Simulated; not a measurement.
# ZrGe (rocksalt type): the cost of one run

Method: DFT PBE, with the methods named in each step.

## (1) Starting point

It takes space group Fm-3m (No. 225, cubic). Conventional cell: a = 5.508 Å, b = 5.508 Å, c = 5.508 Å, α = 90.00°, β = 90.00°, γ = 90.00°. Zr (site symmetry m-3m) is surrounded by 6 Ge at 2.75 Å. Ge (site symmetry m-3m) is surrounded by 6 Zr at 2.75 Å.

As a file:

```cif
data_structure
_symmetry_space_group_name_H-M 'Fm-3m'
_symmetry_Int_Tables_number 225
_cell_length_a 5.5081
_cell_length_b 5.5081
_cell_length_c 5.5081
_cell_angle_alpha 90.000
_cell_angle_beta 90.000
_cell_angle_gamma 90.000
_cell_volume 167.12
loop_
_atom_site_label
_atom_site_type_symbol
_atom_site_symmetry_multiplicity
_atom_site_Wyckoff_symbol
_atom_site_fract_x
_atom_site_fract_y
_atom_site_fract_z
_atom_site_occupancy
Zr1 Zr 4 a 0.00000 0.00000 0.00000 1
Ge1 Ge 4 b 0.50000 0.00000 0.00000 1
```

The file gives the conventional cell by its symmetry; the runs use the cell typed in the input.

Whether this phase is the stable one at these pressures isn't tested.

Atoms are numbered in the order of the input: Zr1, Ge2.

## (2) Cell relaxed at zero pressure, PAW

Contents of input.yaml:

```yaml
crystal:
  lattice:
    - [0.0, 2.7540736677, 2.7540736677]
    - [2.7540736677, 0.0, 2.7540736677]
    - [2.7540736677, 2.7540736677, 0.0]
  atoms:
    - { symbol: Zr, position: [0.0, 0.0, 0.0] }
    - { symbol: Ge, position: [0.5, 0.5, 0.5] }
kpoints:
  mp_grid: { grid: [12, 12, 12] }
scf:
  occupations: { method: fermi_dirac, width: 0.05 }
hamiltonian:
  xc: pbe
  pseudopotentials: { kind: paw }
output:
  forces: true
  stress: true
relax:
  f_tol: 0.005
  max_steps: 40
  cell: {}
```

Command:

```sh
$ dft run input.yaml --threads 1 --pin off --max-ram 2048MiB --backend cpu --events-out ev --progress --plain --runs-dir out
```

**Question.** How long does this run take on 1 thread of Arm Neoverse V2, shared host, and how much memory does it need?

About 11 s, with a peak of 0.36 GiB.
